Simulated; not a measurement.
Method: DFT PBE, scalar-relativistic, plane waves, PAW. Cutoff 420 eV, Γ-centred meshes of about 0.25 Å⁻¹ or finer for metals and 0.3 Å⁻¹ for insulators (2π included), Gaussian smearing. No spin polarisation.

A search over trial structures of Zr2BeMo3 gave this relaxed cell.

```
CELL_PARAMETERS angstrom
3.70197 0.00000 0.00000
0.00000 3.70197 0.00000
0.00000 0.00000 7.65076
ATOMIC_POSITIONS crystal
Zr 0.50000 0.50000 0.36291
Zr 0.00000 0.00000 0.66227
Be 0.50000 0.50000 0.75281
Mo 0.50000 0.00000 0.98211
Mo 0.00000 0.50000 0.98211
Mo 0.00000 0.00000 0.25778
```

Wave vectors count in units of this cell's reciprocal vectors.

Question: Is this structure dynamically stable?

Answer: No. The phonons on a 2×2×1 q mesh of the computed 6-atom cell go imaginary, to 88i cm⁻¹ at q = (-0.50, -0.50, 0.00). (Phonon run: 8×8×4 k mesh, Gaussian smearing of 0.10 eV.) With atoms moved at random and symmetry off, it falls by 93 meV/atom into Amm2 (No. 38). Conventional cell: a = 4.451 Å, b = 3.286 Å, c = 13.860 Å. Zr on its first site is surrounded by 4 Mo at 2.78 Å, 2 Mo at 2.99 Å, 2 Be at 3.03 Å, 4 Zr at 3.14–3.29 Å and 2 Mo at 3.29 Å; Zr on its second site is surrounded by 4 Be at 2.79 Å, 2 Mo at 2.82 Å, 4 Mo at 3.00–3.14 Å and 4 Zr at 3.14–3.29 Å; around Be lie 2 Mo at 2.49 Å, 4 Zr at 2.79 Å, 2 Mo at 2.97 Å and 2 Zr at 3.03 Å; around Mo on its first site lie 6 Mo at 2.69–2.77 Å, 2 Zr at 2.82 Å, 2 Be at 2.97 Å, 2 Mo at 3.29 Å and 2 Zr at 3.29 Å; 2 more sites not described.

```
Zr Be Mo
1.0
     4.45092    0.00000    0.00000
     0.00000    1.64285    6.92993
     0.00000   -1.64285    6.92993
Zr Be Mo
2 1 3
Direct
  0.50000 0.32804 0.32804
  0.00000 0.16804 0.16804
  0.50000 0.64411 0.64411
  0.00000 0.50262 0.50262
  0.50000 0.00867 0.00867
  0.00000 0.84902 0.84902
```

Phonons of metals hang on the k mesh and the smearing.

Wall-clock times, where recorded: PBE cell relaxation (2 runs, 6 atoms), 2.5 to 6.7 min each on one thread; PBE phonon run, 9.7 min on 3 threads. They ran on Arm Neoverse V1. Launch command of the longest: `dft run input.yaml --threads 3 --pin off --max-ram 7680MiB --backend cpu --events-out ev --progress --plain --runs-dir out`. The times give a sense of scale, and aren't a controlled comparison. The hosts were shared, and the program was a development build.
